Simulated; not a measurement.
The calculation used DFT PBE, scalar-relativistic, plane waves, PAW. Settings: cutoff 420 eV, Γ-centred meshes spaced at most about 0.3 Å⁻¹, and about 0.25 Å⁻¹ or finer for metals (2π included), Gaussian smearing. No spin polarisation.

Temperature and zero-point effects are left out.

Compare these two cells of Zr2OF2, each relaxed at this level.

1.

```xyz
10
Lattice="6.0530 0.0000 0.0000 0.0000 6.0530 0.0000 0.0000 0.0000 4.2314" Properties=species:S:1:pos:R:3 pbc="T T T"
Zr    4.1421    1.1156    0.0000
Zr    1.9109    4.9374    0.0000
Zr    4.9374    4.1421    0.0000
Zr    1.1156    1.9109    0.0000
O     0.0000    0.0000    0.0000
O     3.0265    3.0265    0.0000
F     1.9010    4.9275    2.1157
F     4.1521    1.1255    2.1157
F     1.1255    1.9010    2.1157
F     4.9275    4.1521    2.1157
```

2.

```xyz
5
Lattice="3.9506 0.0000 0.0000 0.0000 3.3280 0.0000 -1.1693 0.0000 5.4688" Properties=species:S:1:pos:R:3 pbc="T T T"
Zr    2.9013    0.0000    0.9643
Zr   -0.5165    1.6640    4.3814
O     0.9619    0.0000    0.2642
F     0.0368    0.0000    2.9777
F     2.1977    1.6640    2.3994
```

Problem. Which is lower in energy, and by how much?

Solution. Cell 2 is lower, by 51 meV/atom. Cell 1 has space group P4/mbm (No. 127), 15.5 Å³/atom and no gap on its mesh; cell 2 has space group Pm (No. 6), 14.4 Å³/atom and no gap. Counting F or O atoms around Zr (for each partner element, those within 1.25 times its shortest distance or 1.15 times the sum of covalent radii, where it is the nearest in units of that sum or under 1.3), cell 1 has Zr 4 and cell 2 has Zr 5. The denser one is the lower, and pressure would at first widen the difference. In cell 1, Zr has 2 F at 2.12 Å, 2 O at 2.21 Å and 5 Zr at 3.13–3.16 Å; O is surrounded by 4 Zr at 2.21 Å; F is surrounded by 2 Zr at 2.12 Å. In cell 2, Zr on its first site is surrounded by 2 O at 2.06–2.13 Å, 3 F at 2.29–2.31 Å and 4 Zr at 3.14–3.33 Å; O has 4 Zr at 2.06–2.17 Å and 4 F at 2.77–2.98 Å; around F on its first site lie 3 Zr at 2.25–2.29 Å, 2 F at 2.51 Å, 2 O at 2.77–2.87 Å and 2 F at 2.79 Å; 2 more sites not described. Both come from invented guesses. The lowest form computed isn't among them: it has space group P3m1 (No. 156), 15.8 Å³/atom and lies 18 meV/atom below the best shown.

Cells relaxed within their symmetry can be saddle points. Some types were kept out of the candidates beforehand, so the set may lack a known form.
